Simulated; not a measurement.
The guess for InTe₄ was proposed by analogy with related compounds (R-3m, No. 166). Its size is a guess.

```
In Te
1.0
     2.15000    1.24130    9.73333
    -2.15000    1.24130    9.73333
     0.00000   -2.48261    9.73333
In Te
1 4
Cartesian
  0.0000 0.0000 0.0000
  0.0000 0.0000 11.5924
  0.0000 0.0000 23.1556
  0.0000 0.0000 17.6076
  0.0000 0.0000 6.0444
```

These are results of DFT PBE, scalar-relativistic, plane waves, PAW, not measurements. Cutoff 420 eV, Gaussian smearing, Γ-centred meshes. Cell and atoms relax first on a coarse mesh, the cell is then made exact in the group found at 0.06 to 0.08 Å, and last on a converged mesh; the steps can't lower the symmetry of their start. No spin polarisation.

A guess keeps its type if space group and coordination stay and the shape of the cell changes little (axis ratios within about 15 %, angles within 6°); the volume may change.

Question: Does it keep its structure type, or change into something else?

Answer: It keeps its type. The symmetry stays R-3m (No. 166). The volume per atom grows by 2.7 %, from 31.2 to 32.0 Å³. The shortest distance goes from 3.08 Å (Te–Te) to 3.10 Å (In–Te). The ratio c/a of the conventional cell changes by a factor of 0.93. Counting neighbours within 15 % of an atom's shortest distance, the start has In 6, Te 6 and the end In 6, Te 6.

The zero of energy is the elements' standard structures at the same level; no fitted shifts are applied.

Question: At what energy does it end?

Answer: −0.08 eV/atom. A negative formation energy is needed for stability but isn't enough: competing phases decide.

The last run used a 12×12×12 mesh for its 5-atom cell and Gaussian smearing of 0.10 eV. These runs have no spin–orbit coupling, which can matter for Te. An odd number of electrons in the primitive cell allows no gap without spin; a larger cell or a magnetic state could open one. The cell is a metal run without spin; a magnetic state may lie lower. The reference form of Te is held partly by dispersion forces, which this level lacks. A structure relaxed within its symmetry needn't be a true minimum.

Run times: of two of the runs behind this (PBE cell relaxation; inputs of 5 atoms), the shorter took 33 s of wall time and the longer 7.9 min, on one thread of Intel Xeon at 2.7 GHz. Launch command: `dft run input.yaml --threads 1 --pin off --max-ram 2560MiB --backend cpu --events-out ev --progress --plain --runs-dir out`. The hosts were shared, and the program was a development build.
